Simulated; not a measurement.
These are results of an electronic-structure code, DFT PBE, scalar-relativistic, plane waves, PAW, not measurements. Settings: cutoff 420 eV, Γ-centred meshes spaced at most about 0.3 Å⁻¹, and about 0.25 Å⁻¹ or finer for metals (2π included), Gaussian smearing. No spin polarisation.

Temperature and zero-point effects are left out.

Compare these two cells of Li3Sc, each relaxed at this level.

A.

```
Li Sc
1.0
     6.21686    0.00000    0.00000
    -3.10843    5.38396    0.00000
     0.00000    0.00000    4.95923
Li Sc
6 2
Direct
  0.32465 0.16232 0.75000
  0.83767 0.16232 0.75000
  0.83767 0.67535 0.75000
  0.67535 0.83767 0.25000
  0.16232 0.83767 0.25000
  0.16232 0.32465 0.25000
  0.66667 0.33333 0.25000
  0.33333 0.66667 0.75000
```

B.

```
Li Sc
1.0
     5.39518    0.00000    0.00000
     0.00000    5.39518    0.00000
     0.00000    0.00000    2.96265
Li Sc
3 1
Cartesian
  2.6976 0.0000 1.4813
  0.0000 2.6976 1.4813
  2.6976 2.6976 1.4813
  0.0000 0.0000 0.0000
```

Question: Which would you expect to be lower, and how large is the difference?

Answer: A is lower, by 35 meV/atom. A has the Ni3Sn (D0_19) type, space group P6_3/mmc (No. 194), 20.7 Å³/atom and no gap on its mesh; B has space group P4/mmm (No. 123), 21.6 Å³/atom and no gap. Counting all near atoms (those within 1.25 times the shortest distance at each site; a slash parts the counts of unlike sites), A has Li 12, Sc 12 and B has Li 6/8, Sc 10. The denser one is the lower, and pressure would at first widen the difference. Even the lower one lies +0.22 eV/atom against the reference forms of the elements (uncorrected), so neither is stable at this level. In A, Li has 8 Li at 3.03–3.19 Å and 4 Sc at 3.09–3.11 Å; Sc is surrounded by 12 Li at 3.09–3.11 Å. In B, Li on a site of symmetry mmm is surrounded by 2 Li at 2.70 Å, 2 Li at 2.96 Å and 4 Sc at 3.08 Å; Li on a site of symmetry 4/mmm has 4 Li at 2.70 Å and 2 Li at 2.96 Å; around Sc lie 2 Sc at 2.96 Å and 8 Li at 3.08 Å. Origin: A, reached from a Materials Project cell; B, invented. The lowest form computed isn't among them: it has the A15 type, space group Pm-3n (No. 223), 19.8 Å³/atom and lies 14 meV/atom below the best shown.

Cells relaxed within their symmetry can be saddle points. Some structure types and database cells were kept out of the candidates from the start, so a known form may be missing.
